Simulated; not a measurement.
Theory: DFT PBE, scalar-relativistic, plane waves, PAW. Cutoff 420 eV, Γ-centred meshes of about 0.25 Å⁻¹ or finer for metals and 0.3 Å⁻¹ for insulators (2π included), Gaussian smearing. No spin polarisation.

Structures of Ta₅Cu, relaxed with PBE:

A. Space group Cmmm (No. 65), orthorhombic, a = 3.399 Å, b = 4.536 Å, c = 13.509 Å. Around Ta on a site of symmetry mm2 lie 2 Cu at 2.69 Å, 6 Ta at 2.83–2.86 Å, 2 Cu at 3.08 Å and 4 Ta at 3.23–3.40 Å; Ta on a second site of symmetry mm2 is surrounded by 8 Ta at 2.83–2.91 Å and 6 Ta at 3.23–3.40 Å; around Ta on a site of symmetry mmm lie 8 Ta at 2.83–2.91 Å and 6 Ta at 3.28–3.40 Å; Cu has 4 Ta at 2.69 Å, 4 Cu at 2.83 Å, 4 Ta at 3.08 Å and 2 Cu at 3.40 Å.

B. Space group P4/nmm (No. 129), tetragonal, a = 3.301 Å, c = 19.072 Å. Around Ta on its first site lie 5 Cu at 2.70–2.75 Å, 4 Ta at 2.84 Å and 5 Ta at 3.25–3.30 Å; Ta on its second site has 8 Ta at 2.84–2.86 Å, 1 Cu at 3.06 Å and 5 Ta at 3.30–3.35 Å; Ta on its third site has 8 Ta at 2.86–2.89 Å and 6 Ta at 3.25–3.38 Å; Cu has 4 Cu at 2.65 Å, 5 Ta at 2.70–2.75 Å, 1 Ta at 3.06 Å and 4 Cu at 3.30 Å; 2 more sites not described.

With PBE the energies per atom relative to A are: B −36 meV.

Question: What do the differences become with r2SCAN (500 eV) at these PBE geometries?

Answer: The order stays B < A.

| cell | group | coarse PBE screen (meV/atom, to 10) | PBE, fine mesh (meV/atom) | r2SCAN at the PBE cell (meV/atom) | r2SCAN pressure (GPa) | gap PBE (eV) | gap r2SCAN (eV) |
| --- | --- | --- | --- | --- | --- | --- | --- |
| A | Cmmm | 0 | 0 | 0 | -3.0 | 0.00 | 0.00 |
| B | P4/nmm | -40 | -36 | -40 | -3.1 | 0.00 | 0.00 |

Energies count from A, gaps are read on the mesh, and pressure is positive in compression.

These runs have no spin–orbit coupling, which can matter for Ta. With atoms moved at random, B came back. A had no clear such test and can be a saddle point.

Wall times with 6 to 12 atoms in the input, where recorded: r2SCAN single point (2 runs), 2.4 to 3.5 min each; PBE cell relaxation (2 runs), 7.6 to 9.9 min each. They ran on one thread of Intel Xeon at 2.5 GHz (Skylake/Cascade Lake). Launch command: `dft run input.yaml --threads 1 --pin off --max-ram 2560MiB --backend cpu --events-out ev --progress --plain --runs-dir out`. This isn't a like-for-like benchmark. The hosts were shared, and the program was a development build.
